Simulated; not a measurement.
Level of theory: DFT PBE, scalar-relativistic, plane waves, PAW, and for the lanthanide a 4f-in-core norm-conserving potential. Settings: cutoff 770 eV, Γ-centred meshes spaced at most about 0.3 Å⁻¹, and about 0.25 Å⁻¹ or finer for metals (2π included), Gaussian smearing. No spin polarisation.

Temperature and zero-point effects are left out.

Two forms of ErTl3Br were relaxed alike.

A. Space group Pm-3m (No. 221), cubic, a = 5.874 Å. Around Er lie 12 Tl at 4.15 Å; Tl is surrounded by 2 Br at 2.94 Å, 4 Er at 4.15 Å and 8 Tl at 4.15 Å; around Br lie 6 Tl at 2.94 Å.

B. Space group Pm-3m (No. 221), cubic, a = 6.066 Å. Around Er lie 6 Tl at 3.03 Å; around Tl lie 2 Er at 3.03 Å, 4 Br at 4.29 Å and 8 Tl at 4.29 Å; Br has 12 Tl at 4.29 Å (long against the sum of covalent radii).

Task: Which placement of the atoms is lower in energy, and by how much?

Result: They are level within the accuracy (4 meV/atom apart, with A the lower in these runs). The two share one framework of sites and differ in which element sits where. A has the antiperovskite type, space group Pm-3m (No. 221), 40.5 Å³/atom and no gap on its mesh; B has space group Pm-3m (No. 221), 44.6 Å³/atom and no gap. Counting Er or Tl atoms around Br (for each partner element, those within 1.25 times its shortest distance or 1.15 times the sum of covalent radii, where it is the nearest in units of that sum or under 1.3; the shortest distance is added where it exceeds 1.18 times the sum of covalent radii), A has Br 6 and B has Br 12 from 4.3 Å. Even the lower one lies +0.29 eV/atom against the reference forms of the elements (uncorrected), so neither is stable at this level. Both come from invented guesses. The lowest form computed isn't among them: it has space group P4/mmm (No. 123), 34.2 Å³/atom and lies 0.38 eV/atom below the best shown.

For metals, differences of a few meV/atom aren't resolved. Spin–orbit coupling, which can matter for Tl, is left out. Cells relaxed within their symmetry can be saddle points.

The lanthanide is trivalent by construction, without f bands, f moments or other valences.
